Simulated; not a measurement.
# TiSe, blende type: relaxing cell and atoms

Wanted: the geometry at rest of TiSe, blende type (a borrowed structure type, volume estimated), relaxing cell and atoms, and its electronic structure there.

Computed, not measured: unnamed code, DFT, r2SCAN, collinear spin, plane waves, PAW.

### Step 1. The system as given

Symmetry: F-43m, No. 216, cubic system. Conventional cell: a = 5.888 Å, b = 5.888 Å, c = 5.888 Å, α = 90.00°, β = 90.00°, γ = 90.00°. Ti (site symmetry -43m) has 4 Se at 2.55 Å as nearest neighbours. Around Se (site symmetry -43m) lie 4 Ti at 2.55 Å.

In its conventional cell, by symmetry (the run takes the cell typed in the input):

```cif
data_structure
_symmetry_space_group_name_H-M 'F-43m'
_symmetry_Int_Tables_number 216
_cell_length_a 5.8884
_cell_length_b 5.8884
_cell_length_c 5.8884
_cell_angle_alpha 90.000
_cell_angle_beta 90.000
_cell_angle_gamma 90.000
_cell_volume 204.17
loop_
_atom_site_label
_atom_site_type_symbol
_atom_site_symmetry_multiplicity
_atom_site_Wyckoff_symbol
_atom_site_fract_x
_atom_site_fract_y
_atom_site_fract_z
_atom_site_occupancy
Ti1 Ti 4 a 0.00000 0.00000 0.00000 1
Se1 Se 4 c 0.75000 0.75000 0.25000 1
```

The first density is read from a saved solution for the starting cell.

### Step 2. The walk to rest

input.yaml

```yaml
crystal:
  lattice:
    - [2.94421033, 2.94421033, 0.0]
    - [-2.94421033, 2.94421033, 0.0]
    - [0.0, 0.0, 5.88842066]
  atoms:
    - { symbol: Ti, position: [0.0, 0.0, 0.0], spin: 2.0 }
    - { symbol: Ti, position: [0.5, 0.5, 0.5], spin: 2.0 }
    - { symbol: Se, position: [0.5, 0.0, 0.25] }
    - { symbol: Se, position: [0.0, 0.5, 0.75] }
kpoints:
  mp_grid: { grid: [6, 6, 4], shift: [0, 0, 0] }
magnetization:
  spin_polarized: true
scf:
  occupations: { method: fermi_dirac }
  lower_state_search: "off"
hamiltonian:
  pseudopotentials: { kind: paw }
  xc: r2scan
basis:
  ecutwfc: 500
  fft_grid_basis: typed
relax:
  max_steps: 40
  cell: { p_target: 0.0 }
  f_tol: 0.03
output:
  forces: true
  stress: true
  eigenvalues: true
  bader: true
  populations: true
  elf: true
  write_potential: true
  volumetric_format: npy
  dos:
    e_range: [-12, 8]
    de: 0.05
    projected: { site_lists: { Se: [Se], Ti: [Ti] } }
checkpoint:
  read: saved_state
```

The run is started by

```sh
$ dft run input.yaml --threads 2 --pin off --max-ram 4096MiB --backend cpu --events-out ev --progress --plain --runs-dir out
```

The program printed:

```text
Warning: RAYON_NUM_THREADS=2 ignored (pool sized by the plan → 2); use --threads N
Engine: dft, x86_64-unknown-linux-gnu
Pseudopotentials: kind: paw
Pseudopotential: Ti, paw, valence charge 12, recommended cutoff 500 eV (meta_gga), Ti.paw
Pseudopotential: Se, paw, valence charge 16, recommended cutoff 500 eV (meta_gga), Se.paw
Functional definition: r2SCAN
  parameter k0 = 0.174
  parameter k1 = 0.065
  parameter a1 = 4.9479
  exchange = r2scan_x(k0 = k0, k1 = k1, a1 = a1)
  correlation = r2scan_c
scf.n_extra_bands: the run solves 42 bands and not the automatic 36, as the state that it takes up was solved on those
Crystal: 4 atoms, lattice volume = 102.086 Å³
Basis set: ecut = 500 eV, 2589 PW (Γ), exchange–correlation on 128×128×180 points (64 copies of the dense FFT grid, shifted against one another)
Bands: 42, of which v1, the nominal top of the filled ones, is band 28 counted from 1 (27 counted from 0)
Symmetry: 16 space group operations
Space group: F-43m (ITA 216), of the structure as read, at distance tolerance 4.7e-5 Å
Magnetic group: BNS 216.74 (UNI 1576), of the structure as read, at distance tolerance 4.7e-5 Å
k-points: 30 of 144 (time reversal used)
Non-local potential: Ti, projectors of the file, l = 0: 3, l = 1: 2, l = 2: 3, l = 3: 1
Non-local potential: Se, projectors of the file, l = 0: 2, l = 1: 2, l = 2: 3, l = 3: 1
PAW form: soft (Blöchl's): semilocal exchange-correlation on the pseudo side does not see the compensation charge
PAW frozen core: Ti, regenerated for the run's functional (the file was generated under x = pbe(κ = 0.804, μ = 0.2195149727645171), c = pbe(β = 0.06672455060314922))
PAW frozen core: Se, regenerated for the run's functional (the file was generated under x = pbe(κ = 0.804, μ = 0.2195149727645171), c = pbe(β = 0.06672455060314922))
PAW one-centre angular grid: Ti, 590 points (default); XC on 160 Gauss nodes
PAW one-centre angular grid: Se, 590 points (default); XC on 160 Gauss nodes
Initial density: read from a saved state, or passed on in memory by an earlier SCF of this step, an earlier step, the calling program or the single point that the run made first
Starting moments: Σ|m| = 4 μB on 2 of 4 sites; this step starts from the density that it was given
Initial wavefunctions: pseudopotential atomic-orbital guess
Functional: x = r2scan, c = r2scan; τ floored in thin density (d = 2e-4 eV/Å³)
iter 1 solved again at ethr=2.32e-6 eV; its pass at ethr=3.10e-3 eV (dr2=1.30e-3 eV) is discarded
SCF iter   1: F=-15968.534611 eV  HF=-15968.451977 eV  |F-HF|=8.26e-2  |Δ(HF+E_count)|=         —  Δρ=2.63e-3 (↑2.63e-3 ↓1.54e-3)  dr2=1.27e-3  dr2_τ=1.38e-3  dr2_m=8.78e-4  M=3.979 μB ∫|m|=4.296 μB  β_m=0.30  ethr=2.32e-6  ⟨swp⟩=2.0  Hψ=14925  notcnv=0
preconditioner: auto → Kerker (q_TF=auto, 2.468 Å⁻¹)  [metal: Δε(μ)=0.031 eV  Ē_g=9.415 eV  σ=0.100 eV  W_gap=0.08  n_scr=28 (ndim 8)  ℏωp=16.4 eV  f_vac=0.063  D(μ)=4.52/eV (n_scr^D=36)]
spin=Collinear: Kerker preconditioning applied to the charge; magnetization (m = ρ↑ − ρ↓) channel mixes plain (no charge-response kernel on spin).
SCF iter   2: F=-15968.539214 eV  HF=-15968.517016 eV  |F-HF|=2.22e-2  |Δ(HF+E_count)|=   6.50e-2  Δρ=1.92e-3 (↑1.92e-3 ↓1.09e-3)  dr2=6.75e-4  dr2_τ=4.10e-4  dr2_m=4.62e-4  M=3.979 μB ∫|m|=4.293 μB  β_m=0.30  ethr=2.26e-6  ⟨swp⟩=2.0  Hψ=5280  notcnv=0  κ⁻¹=1.0e0(r=1)
SCF iter   3: F=-15968.540126 eV  HF=-15968.534622 eV  |F-HF|=5.50e-3  |Δ(HF+E_count)|=   1.76e-2  Δρ=6.17e-4 (↑6.17e-4 ↓3.61e-4)  dr2=3.60e-5  dr2_τ=4.65e-5  dr2_m=1.94e-4  M=3.979 μB ∫|m|=4.293 μB  β_m=1.00  ethr=1.21e-6  ⟨swp⟩=2.0  Hψ=5280  notcnv=0  κ⁻¹=4.5e-2(r=2)
SCF iter   4: F=-15968.540683 eV  HF=-15968.540606 eV  |F-HF|=7.77e-5  |Δ(HF+E_count)|=   5.98e-3  Δρ=1.88e-4 (↑1.88e-4 ↓7.86e-5)  dr2=2.15e-5  dr2_τ=8.72e-7  dr2_m=7.12e-6  M=3.980 μB ∫|m|=4.296 μB  β_m=1.20  ethr=6.43e-8  ⟨swp⟩=2.9  Hψ=5231  notcnv=0
Mixer restart at iter 4: flushing history
spin-set hold released at iteration 4 (settled: charge residual and site-moment steps within their bounds): the magnetisation degrees of freedom join the quasi-Newton model from the next iteration; the mixer history was flushed
SCF iter   5: F=-15968.540712 eV  HF=-15968.540689 eV  |F-HF|=2.35e-5  |Δ(HF+E_count)|=   8.31e-5  Δρ=1.59e-4 (↑1.59e-4 ↓8.99e-5)  dr2=2.43e-5  dr2_τ=5.06e-7  dr2_m=1.70e-6  M=3.980 μB ∫|m|=4.298 μB  β_m=1.20  ethr=3.84e-8  ⟨swp⟩=2.0  Hψ=3910  notcnv=0  κ⁻¹=1.0e0(r=1)
SCF iter   6: F=-15968.540722 eV  HF=-15968.540699 eV  |F-HF|=2.32e-5  |Δ(HF+E_count)|=   1.02e-5  Δρ=1.40e-4 (↑1.40e-4 ↓9.21e-5)  dr2=2.05e-5  dr2_τ=3.33e-7  dr2_m=7.76e-7  M=3.980 μB ∫|m|=4.298 μB  β_m=1.20  ethr=3.84e-8  ⟨swp⟩=1.7  Hψ=2604  notcnv=0  κ⁻¹=1.3e-1(r=2)
SCF iter   7: F=-15968.540734 eV  HF=-15968.540725 eV  |F-HF|=9.13e-6  |Δ(HF+E_count)|=   2.62e-5  Δρ=9.47e-5 (↑9.47e-5 ↓6.38e-5)  dr2=9.60e-6  dr2_τ=1.04e-7  dr2_m=3.69e-7  M=3.980 μB ∫|m|=4.298 μB  β_m=1.20  ethr=3.67e-8  ⟨swp⟩=2.0  Hψ=3637  notcnv=0  κ⁻¹=4.6e-2(r=3)
SCF iter   8: F=-15968.540740 eV  HF=-15968.540739 eV  |F-HF|=1.53e-6  |Δ(HF+E_count)|=   1.35e-5  Δρ=3.64e-5 (↑3.64e-5 ↓2.73e-5)  dr2=2.09e-6  dr2_τ=1.68e-8  dr2_m=5.39e-8  M=3.980 μB ∫|m|=4.299 μB  β_m=1.20  ethr=1.71e-8  ⟨swp⟩=2.0  Hψ=4008  notcnv=0  κ⁻¹=3.4e-2(r=4)
SCF iter   9: F=-15968.540741 eV  HF=-15968.540741 eV  |F-HF|=4.17e-7  |Δ(HF+E_count)|=   1.98e-6  Δρ=1.38e-5 (↑1.38e-5 ↓1.33e-5)  dr2=5.35e-7  dr2_τ=9.25e-9  dr2_m=9.19e-9  M=3.980 μB ∫|m|=4.299 μB  β_m=1.20  ethr=3.73e-9  ⟨swp⟩=2.0  Hψ=4178  notcnv=0  κ⁻¹=7.4e-3(r=5)
SCF iter  10: F=-15968.540741 eV  HF=-15968.540741 eV  |F-HF|=4.23e-8  |Δ(HF+E_count)|=   4.53e-7  Δρ=7.20e-6 (↑6.45e-6 ↓7.20e-6)  dr2=2.07e-7  dr2_τ=1.72e-9  dr2_m=6.89e-9  M=3.980 μB ∫|m|=4.299 μB  β_m=1.20  ethr=9.56e-10  ⟨swp⟩=2.0  Hψ=3423  notcnv=0  κ⁻¹=3.3e-3(r=6)
SCF iter  11: F=-15968.540741 eV  HF=-15968.540741 eV  |F-HF|=6.74e-8  |Δ(HF+E_count)|=   1.45e-7  Δρ=5.17e-6 (↑5.17e-6 ↓3.84e-6)  dr2=5.83e-8  dr2_τ=1.03e-9  dr2_m=5.54e-9  M=3.980 μB ∫|m|=4.299 μB  ethr=1.79e-10  ⟨swp⟩=8.5  Hψ=13578  notcnv=0
SCF 1 converged in 11 iterations: F = -15968.540741 eV  dr2 = 5.83e-8
relax step   1: F+E_penalty+E_count = -15968.54074132 eV  Δ(F+E_penalty+E_count) = +0.000e0 eV  max|allowed force component| = 1.301e-17 eV/Å  Δτ_max = 0.0000 Å  P = +0.493 GPa  Ω = 102.086 Å³  (11 SCF iters, dr2 threshold 1.00e-7 eV, accepted)
Crystal: 4 atoms, lattice volume = 103.023 Å³
Basis set: ecut = 500 eV, 2597 PW (Γ), exchange–correlation on 128×128×180 points (64 copies of the dense FFT grid, shifted against one another)
Initial density: handed on by an earlier stage of this run
Initial wavefunctions: those handed on with the density
iter 1 solved again at ethr=1.60e-6 eV; its pass at ethr=3.10e-3 eV (dr2=8.93e-4 eV) is discarded
SCF iter   1: F=-15968.541368 eV  HF=-15968.539613 eV  |F-HF|=1.76e-3  |Δ(HF+E_count)|=         —  Δρ=4.62e-4 (↑4.06e-4 ↓4.62e-4)  dr2=7.51e-4  dr2_τ=3.88e-4  dr2_m=7.32e-5  M=3.982 μB ∫|m|=4.301 μB  β_m=1.20  ethr=1.60e-6  ⟨swp⟩=2.0  Hψ=10961  notcnv=0
preconditioner: auto → Kerker (q_TF=auto, 2.465 Å⁻¹)  [metal: Δε(μ)=0.026 eV  Ē_g=9.365 eV  σ=0.100 eV  W_gap=0.07  n_scr=28 (ndim 8)  ℏωp=16.4 eV  f_vac=0.068  D(μ)=4.53/eV (n_scr^D=36)]
spin=Collinear: Kerker preconditioning applied to the charge; magnetization (m = ρ↑ − ρ↓) channel mixes plain (no charge-response kernel on spin).
SCF iter   2: F=-15968.541817 eV  HF=-15968.541878 eV  |F-HF|=6.06e-5  |Δ(HF+E_count)|=   2.26e-3  Δρ=2.17e-4 (↑1.99e-4 ↓2.17e-4)  dr2=2.14e-4  dr2_τ=2.19e-6  dr2_m=2.06e-6  M=3.983 μB ∫|m|=4.303 μB  β_m=1.20  ethr=1.34e-6  ⟨swp⟩=2.0  Hψ=4067  notcnv=0  κ⁻¹=1.0e0(r=1)
SCF iter   3: F=-15968.541896 eV  HF=-15968.541895 eV  |F-HF|=7.81e-7  |Δ(HF+E_count)|=   1.76e-5  Δρ=1.69e-4 (↑1.69e-4 ↓1.41e-4)  dr2=8.59e-5  dr2_τ=5.56e-7  dr2_m=1.09e-6  M=3.984 μB ∫|m|=4.305 μB  β_m=1.20  ethr=3.82e-7  ⟨swp⟩=1.3  Hψ=2552  notcnv=0  κ⁻¹=5.2e-2(r=2)
SCF iter   4: F=-15968.541921 eV  HF=-15968.541909 eV  |F-HF|=1.24e-5  |Δ(HF+E_count)|=   1.37e-5  Δρ=1.02e-4 (↑1.01e-4 ↓1.02e-4)  dr2=2.72e-5  dr2_τ=2.64e-7  dr2_m=9.00e-8  M=3.984 μB ∫|m|=4.306 μB  β_m=1.20  ethr=1.53e-7  ⟨swp⟩=1.5  Hψ=2633  notcnv=0  κ⁻¹=4.3e-3(r=3)
SCF iter   5: F=-15968.541926 eV  HF=-15968.541923 eV  |F-HF|=3.22e-6  |Δ(HF+E_count)|=   1.37e-5  Δρ=4.46e-5 (↑4.46e-5 ↓4.19e-5)  dr2=6.76e-6  dr2_τ=7.60e-8  dr2_m=5.62e-8  M=3.984 μB ∫|m|=4.305 μB  β_m=1.20  ethr=4.86e-8  ⟨swp⟩=2.4  Hψ=4265  notcnv=0  κ⁻¹=2.5e-3(r=4)
SCF iter   6: F=-15968.541926 eV  HF=-15968.541925 eV  |F-HF|=1.32e-6  |Δ(HF+E_count)|=   2.49e-6  Δρ=2.37e-5 (↑2.31e-5 ↓2.37e-5)  dr2=1.95e-6  dr2_τ=4.34e-8  dr2_m=1.10e-8  M=3.985 μB ∫|m|=4.306 μB  β_m=1.20  ethr=1.21e-8  ⟨swp⟩=2.0  Hψ=3836  notcnv=0  κ⁻¹=3.6e-4(r=5)
SCF iter   7: F=-15968.541927 eV  HF=-15968.541926 eV  |F-HF|=4.73e-7  |Δ(HF+E_count)|=   1.01e-6  Δρ=1.37e-5 (↑1.37e-5 ↓1.32e-5)  dr2=7.73e-7  dr2_τ=1.12e-8  dr2_m=5.49e-9  M=3.985 μB ∫|m|=4.306 μB  β_m=1.20  ethr=3.48e-9  ⟨swp⟩=1.7  Hψ=2749  notcnv=0  κ⁻¹=2.1e-4(r=6)
SCF iter   8: F=-15968.541927 eV  HF=-15968.541927 eV  |F-HF|=8.33e-8  |Δ(HF+E_count)|=   4.40e-7  Δρ=7.77e-6 (↑7.77e-6 ↓7.55e-6)  dr2=1.73e-7  dr2_τ=3.50e-9  dr2_m=2.05e-9  M=3.985 μB ∫|m|=4.306 μB  ethr=7.14e-10  ⟨swp⟩=8.0  Hψ=14097  notcnv=0
SCF 2 converged in 8 iterations: F = -15968.541927 eV  dr2 = 1.73e-7
relax step   2: F+E_penalty+E_count = -15968.54192665 eV  Δ(F+E_penalty+E_count) = -1.185e-3 eV  max|allowed force component| = 2.819e-17 eV/Å  Δτ_max = 0.0000 Å  P = -0.001 GPa  Ω = 103.023 Å³  energy of the carried Pulay correction = -2.435e-4 eV  (8 SCF iters, dr2 threshold 4.00e-7 eV, accepted)
Initial wavefunctions: pseudopotential atomic-orbital guess (no wavefunctions were taken with the density)
iter 1 solved again at ethr=6.66e-9 eV; its pass at ethr=3.10e-3 eV (dr2=3.73e-6 eV) is discarded
```

[end of part 1 of 2]

Cost: the run behind this (4 atoms in its input) took 61 s of wall time on 2 threads of Intel Xeon 6975P-C (Granite Rapids). The host was shared, and the program was a development build.
